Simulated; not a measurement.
## HfSn3Se8 (C2/m) at 3 levels of theory

One geometry, relaxed with PBE; plane waves with PAW potentials, scalar-relativistic. No spin polarisation. Gaps are the least over mesh and band path; pressure is positive in compression.

```cif
data_structure
_symmetry_space_group_name_H-M 'P 1'
_symmetry_Int_Tables_number 1
_cell_length_a 8.0244
_cell_length_b 8.0244
_cell_length_c 6.6863
_cell_angle_alpha 90.129
_cell_angle_beta 90.129
_cell_angle_gamma 57.496
_cell_volume 363.09
loop_
_atom_site_label
_atom_site_type_symbol
_atom_site_fract_x
_atom_site_fract_y
_atom_site_fract_z
_atom_site_occupancy
Hf1 Hf 0.00000 0.00000 0.00000 1
Sn1 Sn 0.24747 0.75253 0.50000 1
Sn2 Sn 0.50000 0.50000 0.00000 1
Sn3 Sn 0.75253 0.24747 0.50000 1
Se1 Se 0.64083 0.13233 0.16317 1
Se2 Se 0.88646 0.88646 0.66840 1
Se3 Se 0.13233 0.64083 0.16317 1
Se4 Se 0.38794 0.38794 0.66830 1
Se5 Se 0.35917 0.86767 0.83683 1
Se6 Se 0.61206 0.61206 0.33170 1
Se7 Se 0.86767 0.35917 0.83683 1
Se8 Se 0.11354 0.11354 0.33160 1
```

```csv
level,cutoff (eV),k mesh,gap (eV),pressure (GPa)
PBE,420,6×6×6,0.20,0.0
r2SCAN,500,6×6×6,0.48,-1.7
PBEsol,420,6×6×6,0.14,-2.3
```

Spin-orbit coupling matters for the bands of heavy elements and is left out. The cell holds layers, chains or molecules and no dispersion correction was added, so their binding is poorly described.

The structure comes from a generated guess; another structure or a mixture of phases may lie lower.

Wall time of the runs with 12 atoms in the input, where recorded: PBE cell relaxation, 3.1 min; PBE single point, 5.4 min; PBEsol single point, 5.7 min; r2SCAN single point, 11 min. They ran on 4 threads of Intel Xeon at 2.5 GHz (Skylake/Cascade Lake). This isn't a like-for-like benchmark. The hosts were shared, so the times are rough. The program was a development build.
